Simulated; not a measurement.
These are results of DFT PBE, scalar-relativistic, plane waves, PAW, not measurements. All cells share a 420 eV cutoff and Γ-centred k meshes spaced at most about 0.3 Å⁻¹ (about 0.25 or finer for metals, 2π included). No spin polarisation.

All energies are static (0 K, no zero-point motion).

Two forms of LiBBr4 were relaxed alike.

1.

Space group P-6m2 (No. 187). a = 4.372 Å, b = 4.372 Å, c = 12.871 Å, α = 90.00°, β = 90.00°, γ = 120.00°
| atom | site | symmetry | x | y | z |
| --- | --- | --- | --- | --- | --- |
| Li | 1f | -6m2 | 0.6667 | 0.3333 | 0.5000 |
| B | 1a | -6m2 | 0.0000 | 0.0000 | 0.0000 |
| Br | 2i | 3m. | 0.6667 | 0.3333 | 0.1964 |
| Br | 1e | -6m2 | 0.6667 | 0.3333 | 0.0000 |
| Br | 1d | -6m2 | 0.3333 | 0.6667 | 0.5000 |

2.

Space group P4/mmm (No. 123). a = 4.672 Å, b = 4.672 Å, c = 9.204 Å, α = 90.00°, β = 90.00°, γ = 90.00°
```tsv
atom	site	symmetry	x	y	z
Li	1a	4/mmm	0.0000	0.0000	0.0000
B	1d	4/mmm	0.5000	0.5000	0.5000
Br	2g	4mm	0.0000	0.0000	0.6504
Br	2f	mmm.	0.5000	0.0000	0.0000
```

**Question.** Which form is favoured at zero pressure, and by what margin per atom?

**Answer.** Cell 1 is lower, by 0.34 eV/atom. Cell 1 has space group P-6m2 (No. 187), 35.5 Å³/atom and a gap of 1.31 eV on its mesh; cell 2 has space group P4/mmm (No. 123), 33.5 Å³/atom and no gap. Counting B or Br atoms around Li (for each partner element, those within 1.25 times its shortest distance or 1.15 times the sum of covalent radii, where it is the nearest in units of that sum or under 1.3), cell 1 has Li 3 and cell 2 has Li 4. Cell 1 holds Br–Br units of three or more atoms (shortest 2.53 Å); in cell 2 the shortest Br–Br distance is 2.77 Å, near bonding range too. Even the lower one lies +0.23 eV/atom against the reference forms of the elements (uncorrected), so neither is stable at this level. Both come from invented guesses.

No dispersion correction is applied, so the spacing and binding between layers, chains or molecules are poorly described (P-6m2, P4/mmm), and this can change margins and order among such cells. Kohn–Sham gaps at this level usually fall short of measured ones. B stands nearly free of neighbours here, and without spin polarisation the energy of such atoms comes out too high. Cells relaxed within their symmetry can be saddle points.
